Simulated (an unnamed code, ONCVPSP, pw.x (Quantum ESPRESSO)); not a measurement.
## W (Z = 74): does the ONCV potential hold in the solid?

* Element: tungsten (W)
* Generator: ONCVPSP 4.0.1.1 (patched build)
* Type: optimised norm-conserving Vanderbilt (ONCV)
* Functional: PBE
* Relativity: scalar-relativistic
* Frozen core: [Kr] 4d10 4f14
* Valence charge: 14
* Reference configuration: 5s2 5p6 5d4 6s1 (charge +1)
* Partial waves: 5s+6s: rc 1.50 bohr, ncon 3, nbas 7, qcut 7.8 1/bohr, 3 projectors, debl 2.3 Ha; 5p: rc 1.75 bohr, ncon 4, nbas 8, qcut 8.1 1/bohr, 2 projectors, debl 0.4 Ha; 5d: rc 2.80 bohr, ncon 3, nbas 8, qcut 5.6 1/bohr, 2 projectors, debl 3 Ha
* Local potential: polynomial inside 1.30 bohr (lpopt 5, dvloc0 0 Ha)
* Core correction: Teter function, fcfact 5.25, rcfact 1.55

In the p channel the program set the typed energies aside and used -1.864, 0.250 Ha.

Atomic tests: cutoffs needed: 23 Ha and 26 Ha (the cutoffs (Ha) at which the residual kinetic energy of the hardest occupied pseudo-wave falls to 1 and 0.1 mHa per electron); ghost test: no bound ghost flagged; GHOST(+) flagged for s at 358.9 eV; largest excitation error: -381 meV (all-electron minus pseudo) for 5s1 5p6 5d4 6s2, out of 4 test configurations.

Crystal test: fcc W in pw.x 7.5, no spin, 14³ k-points, Fermi–Dirac smearing 0.01 Ry, cutoffs 65/260 Ry. The reference is all-electron LAPW (unnamed code) with the same functional, mesh and smearing; V0 and B0 come from Birch–Murnaghan fits to the pressures at five volumes. Errors are pseudo minus all-electron; Δ is the rms difference of the E(V) curves that follow from these fits, minima aligned, over ±6 % about the mean V0. Mesh and smearing are coarse, so the numbers serve the comparison and aren't converged zero-temperature values; the lattice is a test structure that the element need not adopt.

All-electron: a0 = 4.039 Å (V0 = 16.47 Å³/atom), B0 = 280.9 GPa.

Problem. How far does the potential miss the all-electron equation of state?

Solution. mean pressure error (GPa): -2.61; a0 (Å): 4.027; a0 error (%): -0.31; B0 error (%): -1.1; Δ (meV/atom): 9.5.

```
V (Å³/atom)  P all-electron (GPa)  P pseudo (GPa)
     15.654                 15.90           12.57
     16.066                  7.42            4.51
     16.478                 -0.06           -2.62
     16.890                 -6.66           -8.91
     17.302                -12.47          -14.46
```

Problem. At the middle volume, how do free energy and pressure move when the wave cutoff is lowered (ecutrho kept at four times it)?

Solution.

```tsv
cutoff (Ry)	shift of F (meV/atom)	shift of P (GPa)
29	+3186.2	-89.94
39	+549.1	-28.03
52	+20.8	-2.18
```

Input at the middle volume:

```
&control
  calculation='scf', prefix='x', pseudo_dir='./', outdir='./tmp', tstress=.true., disk_io='none'
/
&system
  ibrav=0, nat=1, ntyp=1, ecutwfc=65, ecutrho=260, nbnd=15,
  occupations='smearing', smearing='fd', degauss=0.01
/
&electrons
  conv_thr=1e-09, mixing_beta=0.4, electron_maxstep=70
/
ATOMIC_SPECIES
W 1.0 W.UPF
CELL_PARAMETERS angstrom
  0.00000000 2.01972156 2.01972156
  2.01972156 0.00000000 2.01972156
  2.01972156 2.01972156 0.00000000
ATOMIC_POSITIONS crystal
W 0.0000 0.0000 0.0000
K_POINTS automatic
14 14 14 0 0 0
```

```bash
pw.x < W.scf.in > W.scf.out
```

Lines of the output:

```
Message from routine setup:
     using ibrav=0 with symmetry is DISCOURAGED, use correct ibrav instead
     lattice parameter (alat)  =       5.3977  a.u.
     unit-cell volume          =     111.1991 (a.u.)^3
     number of electrons       =        14.00
     number of Kohn-Sham states=           15
     kinetic-energy cutoff     =      65.0000  Ry
     charge density cutoff     =     260.0000  Ry
     scf convergence threshold =      1.0E-09
     Exchange-correlation= PBE
     number of k points=   104  Fermi-Dirac smearing, width (Ry)=  0.0100
     iteration #  1     ecut=    65.00 Ry     beta= 0.40
     total energy              =    -158.68792340 Ry
     estimated scf accuracy    <       0.70101163 Ry
     iteration #  2     ecut=    65.00 Ry     beta= 0.40
     total energy              =    -158.67830356 Ry
     estimated scf accuracy    <       0.09444948 Ry
     iteration #  3     ecut=    65.00 Ry     beta= 0.40
     total energy              =    -158.69881941 Ry
     estimated scf accuracy    <       0.00096302 Ry
     iteration #  4     ecut=    65.00 Ry     beta= 0.40
     total energy              =    -158.69885927 Ry
     estimated scf accuracy    <       0.00061535 Ry
     iteration #  5     ecut=    65.00 Ry     beta= 0.40
     total energy              =    -158.69900028 Ry
     estimated scf accuracy    <       0.00000733 Ry
     iteration #  6     ecut=    65.00 Ry     beta= 0.40
     total energy              =    -158.69900233 Ry
     estimated scf accuracy    <       0.00000181 Ry
     iteration #  7     ecut=    65.00 Ry     beta= 0.40
     total energy              =    -158.69900251 Ry
     estimated scf accuracy    <       0.00000003 Ry
     iteration #  8     ecut=    65.00 Ry     beta= 0.40
     total energy              =    -158.69900252 Ry
     estimated scf accuracy    <          1.3E-09 Ry
     iteration #  9     ecut=    65.00 Ry     beta= 0.40
     the Fermi energy is    21.2578 ev
!    total energy              =    -158.69900252 Ry
     estimated scf accuracy    <          1.5E-10 Ry
     smearing contrib. (-TS)   =      -0.00527833 Ry
     The total energy is F=E-TS. E is the sum of the following terms:
     one-electron contribution =     -15.13505993 Ry
     hartree contribution      =      16.17982044 Ry
     xc contribution           =     -42.01530535 Ry
     ewald contribution        =    -117.72317934 Ry
     convergence has been achieved in   9 iterations
          total   stress  (Ry/bohr**3)                   (kbar)     P=      -26.19
     Message from routine punch:
     Nothing written, as per user request (disk_io='none')
```

The run at the middle volume (104 k-points, 9 iterations) took about 37 s on one core of a shared host (Neoverse-N1, 64 threads, 124 GiB, load 51).
